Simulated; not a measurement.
Theory: DFT PBE, scalar-relativistic, plane waves, PAW. Settings: cutoff 420 eV, Γ-centred meshes spaced at most about 0.3 Å⁻¹, and about 0.25 Å⁻¹ or finer for metals (2π included), Gaussian smearing. No spin polarisation in the final relaxations.

Each of these unrelaxed guesses is relaxed in cell and atoms within its symmetry. A guess keeps its type if space group and coordination stay and the shape of the cell changes little (axis ratios within about 15 %, angles within 6°); the volume may change.

1. AlN

```
CELL_PARAMETERS angstrom
2.08218 1.20215 4.08200
-2.08218 1.20215 4.08200
0.00000 -2.40429 4.08200
ATOMIC_POSITIONS crystal
Al 0.33916 0.33916 0.33916
Al 0.47817 0.47817 0.47817
N 0.68845 0.68845 0.68845
N 0.02456 0.02456 0.02456
```

2. LaAl

```
CELL_PARAMETERS angstrom
3.46531 0.00000 0.00000
-1.73265 3.00105 0.00000
0.00000 0.00000 5.45887
ATOMIC_POSITIONS crystal
La 0.66667 0.33333 0.50000
Al 0.33333 0.66667 0.00000
```

Q: Which keep their type?

A: Guess 2 keeps its type.

```json
{"guess": "1", "kept": "no", "start group": "R3m", "end group": "R3m", "V start (Å³/atom)": "15.3", "V end": "10.3", "b/a and c/a, end over start": "1.00, 1.74", "nearest neighbours start": "Al 1, N 6/7", "nearest neighbours end": "Al 3/4, N 3/4"}
{"guess": "2", "kept": "yes", "start group": "P-6m2", "end group": "P-6m2", "V start (Å³/atom)": "28.4", "V end": "28.3", "b/a and c/a, end over start": "1.00, 0.91", "nearest neighbours start": "Al 12, La 12", "nearest neighbours end": "Al 12, La 12"}
```

Neighbours count within 15 % of an atom's shortest distance; end groups are read at 0.02 Å (0.05 Å in metals).

A magnetic state wasn't ruled out in cells without spin, among them AlN R3m. Cells relaxed within their symmetry can be saddle points.

In counts of neighbours, a slash parts the counts of unlike sites.

Cost: of two of the runs behind this (PBE cell relaxation; inputs of 2 to 4 atoms), the shorter needed 44 s of wall time and the longer 1.7 min, on one thread of Arm Neoverse V2 or Intel Xeon at 2.7 GHz. Launch command: `dft run input.yaml --threads 1 --pin off --max-ram 2560MiB --backend cpu --events-out ev --progress --plain --runs-dir out`. The hosts were shared, so the times are rough. The program was a development build.
